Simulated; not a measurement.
Level of theory: DFT PBE, scalar-relativistic, plane waves, PAW. Settings: cutoff 420 eV, Γ-centred meshes spaced at most about 0.3 Å⁻¹, and about 0.25 Å⁻¹ or finer for metals (2π included), Gaussian smearing. No spin polarisation.

These are static total energies at zero pressure.

Compare these two cells of SiP5, each relaxed at this level.

A.

```
Si P
1.0
     3.43913    0.00000    0.00000
    -1.71956    2.97837    0.00000
     0.00000    0.00000   25.26648
Si P
2 10
Direct
  0.00000 0.00000 0.95351
  0.00000 0.00000 0.04649
  0.66667 0.33333 0.91195
  0.33333 0.66667 0.08805
  0.33333 0.66667 0.73838
  0.00000 0.00000 0.69249
  0.66667 0.33333 0.26162
  0.00000 0.00000 0.30751
  0.66667 0.33333 0.61796
  0.33333 0.66667 0.57201
  0.33333 0.66667 0.38204
  0.66667 0.33333 0.42799
```

B.

```
Si P
1.0
     2.98746   -5.19634    0.00000
     2.98746    5.19634    0.00000
    -1.99345    0.00000    3.19715
Si P
1 5
Cartesian
  -0.0105 0.0000 0.1330
  0.9991 1.7339 3.1592
  2.0130 3.5057 2.0642
  0.9991 -1.7339 3.1592
  2.0130 -3.5057 2.0642
  1.9457 0.0000 2.0490
```

Question: Which form is favoured at zero pressure, and by what margin per atom?

Answer: A is lower, by 43 meV/atom. A has space group P-3m1 (No. 164), 21.6 Å³/atom and no gap on its mesh; B has space group Cm (No. 8), 16.5 Å³/atom and no gap. Counting P atoms around Si (those within 1.25 times the shortest such distance or 1.15 times the sum of covalent radii; a plus sign parts nearer from farther groups), A has Si 3 and B has Si 3+3. A holds Si–Si pairs (shortest 2.35 Å) and P–P nets (shortest 2.30 Å); B holds P–P nets (shortest 2.26 Å). Both come from invented guesses.

Weakly bound directions are ill-defined at this level, which has no dispersion term (P-3m1), and this can change margins and order among such cells. In Cm an odd number of electrons in the primitive cell allows no gap without spin; a larger cell or a magnetic state could open one. Cells relaxed within their symmetry can be saddle points.
